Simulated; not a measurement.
**Thermal properties of CdO from its phonons**

All numbers below come from an electronic-structure code, DFT PBE, scalar-relativistic, plane waves, PAW. Settings: 420 eV plane-wave cutoff, Γ-centred 12×12×4 mesh, Fermi-Dirac smearing of 0.15 eV. No spin polarisation. Phonons by linear response, acoustic sum rule imposed.

Equilibrium structure at this level:
```cif
data_structure
_symmetry_space_group_name_H-M 'P6_3/mmc'
_symmetry_Int_Tables_number 194
_cell_length_a 3.3390
_cell_length_b 3.3390
_cell_length_c 11.3355
_cell_angle_alpha 90.000
_cell_angle_beta 90.000
_cell_angle_gamma 120.000
_cell_volume 109.45
loop_
_atom_site_label
_atom_site_type_symbol
_atom_site_symmetry_multiplicity
_atom_site_Wyckoff_symbol
_atom_site_fract_x
_atom_site_fract_y
_atom_site_fract_z
_atom_site_occupancy
Cd1 Cd 4 f 0.66667 0.33333 0.12261 1
O1 O 2 a 0.00000 0.00000 0.00000 1
O2 O 2 c 0.33333 0.66667 0.25000 1
```

The cell was found from a structure generator's guess, not taken from experiment. In a metal, frequencies and elastic constants depend on the k mesh and the smearing, soft modes and shear constants most. The q mesh is coarse, so values between its points are rough. A semilocal functional can close a gap that the real compound has.

Force constants from linear response on a 3×3×1 q mesh, interpolated to a fine mesh.

(1) What is the zero-point energy per atom?

(2) How large are the vibrational entropy and heat capacity at 300 K?

(3) Tabulate them against temperature.

## Answers

(1) 37.5 meV.

(2) S = 3.73 k_B and C_V = 2.73 k_B per atom, 91 % of the Dulong–Petit value.

(3)
```
T (K)  F_vib (meV/atom)  S (k_B/atom)  C_V (k_B/atom)
  100              33.5          1.22            1.66
  200              16.4          2.67            2.46
  300             -11.4          3.73            2.73
  400             -47.1          4.53            2.84
  500             -89.1          5.17            2.90
  600            -136.0          5.70            2.93
  700            -187.1          6.16            2.95
  800            -241.9          6.55            2.96
  900            -299.9          6.90            2.97
 1000            -360.7          7.21            2.97
```

Time and hardware: the PBE phonon run behind this took 16 min (wall time) on 4 threads of Arm Neoverse V1, with a peak memory of 4.6 GiB. Launch command: `dft run input.yaml --threads 4 --pin off --max-ram 8192MiB --backend cpu --events-out ev --progress --plain --runs-dir out`. The host was shared, and the program was a development build.
